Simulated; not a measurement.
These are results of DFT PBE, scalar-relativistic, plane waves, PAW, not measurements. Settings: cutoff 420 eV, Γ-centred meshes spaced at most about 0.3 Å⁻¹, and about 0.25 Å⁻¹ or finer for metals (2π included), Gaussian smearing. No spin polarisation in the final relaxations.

Temperature and zero-point effects are left out. All come from trial cells, and lower structures may exist.

Question: Which of these relaxed structures of Mo2Ru3 is the lowest in energy?
A.

```xyz
10
Lattice="2.7537 0.0000 0.0000 -1.3769 2.3848 0.0000 0.0000 0.0000 22.2907" Properties=species:S:1:pos:R:3 pbc="T T T"
Mo    1.3769    0.7949    1.2356
Mo    1.3769    0.7949    9.9098
Mo    0.0000    1.5899   21.0552
Mo    0.0000    1.5899   12.3809
Ru    1.3769    0.7949    5.5727
Ru    1.3769    0.7949   14.5690
Ru    1.3769    0.7949   18.8671
Ru    0.0000    1.5899    3.4236
Ru    0.0000    1.5899    7.7217
Ru    0.0000    1.5899   16.7180
```

B.

```xyz
10
Lattice="2.7646 0.0000 0.0000 -1.3823 2.3942 0.0000 0.0000 0.0000 22.0135" Properties=species:S:1:pos:R:3 pbc="T T T"
Mo    0.0000    1.5961   14.2805
Mo    0.0000    1.5961   18.7398
Mo    1.3823    0.7981    3.2738
Mo    1.3823    0.7981    7.7330
Ru    0.0000    1.5961    1.0918
Ru    0.0000    1.5961    5.5034
Ru    0.0000    1.5961    9.9150
Ru    1.3823    0.7981   16.5102
Ru    1.3823    0.7981   20.9217
Ru    1.3823    0.7981   12.0986
```

Answer: B. It has Mo and Ru ordered on hcp sites, space group P6_3/mmc (No. 194); the next, A, with Mo and Ru ordered on hcp sites, space group P6_3/mmc (No. 194), lies 59 meV/atom higher. Counting all near atoms (those within 1.25 times the shortest distance at each site), the lowest and the next both have Mo 12, Ru 12. Even the lowest lies +0.05 eV/atom against the elements.

Cells relaxed within their symmetry can be saddle points. Some types were kept out of the candidates beforehand, so the set may lack a known form.

Of two of the runs behind this (PBE cell relaxation; inputs of 10 atoms), the shorter needed 8.5 min of wall time and the longer 8.6 min, on one thread of Intel Xeon at 2.5 GHz (Skylake/Cascade Lake). Launch command: `dft run input.yaml --threads 1 --pin off --max-ram 2560MiB --backend cpu --events-out ev --progress --plain --runs-dir out`. The hosts were shared with other jobs. The program was a development build.
